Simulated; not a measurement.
The cell is Al4SbP3 as one 8-atom ordering (P-43m) on the zincblende lattice; cell and atoms were relaxed with r2SCAN. P is surrounded by 4 Al at 2.41 Å; Al is surrounded by 3 P at 2.41 Å and 1 Sb at 2.57 Å; Sb is surrounded by 4 Al at 2.57 Å.

Space group P-43m (No. 215). a = 5.650 Å, b = 5.650 Å, c = 5.650 Å, α = 90.00°, β = 90.00°, γ = 90.00°

| atom | site | symmetry | x | y | z |
| --- | --- | --- | --- | --- | --- |
| P | 3d | -42.m | 0.5000 | 0.0000 | 0.0000 |
| Al | 4e | .3m | 0.2370 | 0.7630 | 0.7630 |
| Sb | 1b | -43m | 0.5000 | 0.5000 | 0.5000 |

The questions ask for values computed with a plane-wave code on this geometry. Non-magnetic throughout. Whether this structure exists isn't addressed.

Given (4×4×4 mesh): The r2SCAN gap is direct at Γ: 0.90 eV.

**Question.** What does PBE+SOC give for the gap (4×4×4 mesh)?

**Answer.** The PBE+SOC gap is direct at Γ: 0.50 eV. Spin-orbit coupling itself accounts for -0.099 eV. The gap differs by -0.40 eV from r2SCAN's.

**Question.** Estimate the gap with HSE06 on 4×4×4.

**Answer.** HSE06 gives a direct gap of 1.20 eV at Γ. The gap differs by +0.30 eV from r2SCAN's.

**Question.** Estimate the gap with PBE0 on 4×4×4.

**Answer.** PBE0 gives a direct gap of 1.85 eV at Γ. The gap differs by +0.95 eV from r2SCAN's.

**Question.** Roughly how does the cost of the PBE0 run (4×4×4) compare with r2SCAN's (4×4×4)?

**Answer.** About 20 times as much (11 core-minutes against 30 core-seconds, on 4 threads of Intel(R) Xeon(R) Processor @ 2.50GHz (Skylake/Cascade Lake) (shared host)).

Only the levels marked +SOC include spin-orbit coupling.

The meshes of the hybrids are coarse, so their gaps aren't converged to the digits shown.
